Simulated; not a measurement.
## SiO₂ — O-17 NMR of the central transition

Cell: a COD entry (perhaps calculated rather than measured) whose atoms were relaxed with PBE, the cell held.

```
Si O
1.0
     7.09000    0.00000    0.00000
     0.00000    7.22000    0.00000
     0.00000    0.00000    7.30000
Si O
8 16
Direct
  0.50014 0.49964 0.46047
  0.99986 0.50036 0.96047
  0.49986 0.99964 0.03953
  0.00014 0.00036 0.53953
  0.70823 0.75035 0.74955
  0.79177 0.24965 0.24955
  0.29177 0.25035 0.75045
  0.20823 0.74965 0.25045
  0.57682 0.67010 0.58529
  0.92318 0.32990 0.08529
  0.42318 0.17010 0.91471
  0.07682 0.82990 0.41471
  0.16572 0.08022 0.67152
  0.33428 0.91978 0.17152
  0.83428 0.58022 0.82848
  0.66572 0.41978 0.32848
  0.07563 0.66999 0.08678
  0.42437 0.33001 0.58678
  0.92437 0.16999 0.41322
  0.57563 0.83001 0.91322
  0.66630 0.07890 0.17097
  0.83370 0.92110 0.67097
  0.33370 0.57890 0.32903
  0.16630 0.42110 0.82903
```

Atoms are numbered from 1 in the order listed; like atoms form one site, named after its first atom.

Level of theory: DFT, r2SCAN, plane waves and PAW, scalar-relativistic, 500 eV cutoff, Γ-centred 3×3×3 k-points, Fermi–Dirac smearing 0.02 eV.

O-17 has I = 5/2 and Q = -25.58 mb (Pyykkö 2018); at 11.7 T its Larmor frequency is ν₀ = 67.6 MHz. Only the quadrupole interaction is simulated: positions count from each site's isotropic chemical shift, and J coupling is left out, as are shift anisotropy and dipolar coupling, which fast spinning averages.

**Question.** Give C_Q, η, the quadrupolar product P_Q = |C_Q|(1 + η²/3)^½, the second-order isotropic shift and the breadth of the pattern (fast magic-angle spinning) for each O site.

**Answer.** 

| site | first shell | C_Q (MHz) | η | P_Q (MHz) | δ_QIS (ppm) | breadth (kHz) |
| --- | --- | --- | --- | --- | --- | --- |
| O9 | 2 Si at 1.62–1.63 Å, angle 151° | -6.15 | 0.09 | 6.16 | -49.8 | 7.41 |
| O13 | 2 Si at 1.62 Å, angle 151° | -6.15 | 0.12 | 6.16 | -49.9 | 7.49 |
| O21 | 2 Si at 1.62–1.63 Å, angle 151° | -6.14 | 0.12 | 6.16 | -49.9 | 7.48 |

δ_QIS = −(ν_Q²/30ν₀²)[I(I+1) − 3/4](1 + η²/3) × 10⁶ ppm with ν_Q = 3|C_Q|/[2I(2I−1)]; it falls as 1/B₀² in ppm, and the breadth as 1/B₀ in kHz.

At O9, O13 and O21 V_zz runs parallel to the line that joins its two neighbours (within 2°) in each case.

At this cell the principal stresses reach 5 GPa in size with r2SCAN, which can matter for small gradients. The database positions were far from equilibrium, so the relaxed structure may not be the compound's real one.

A run of the calculation behind this (24 atoms in its input) needed 40 s (wall time) on one thread of Intel Xeon 6975P-C (Granite Rapids). Launch command: `dft run input.yaml --threads 1 --pin off --max-ram 3072MiB --backend cpu --events-out ev --progress --plain --runs-dir out`. The host was shared with other jobs. The program was a development build.
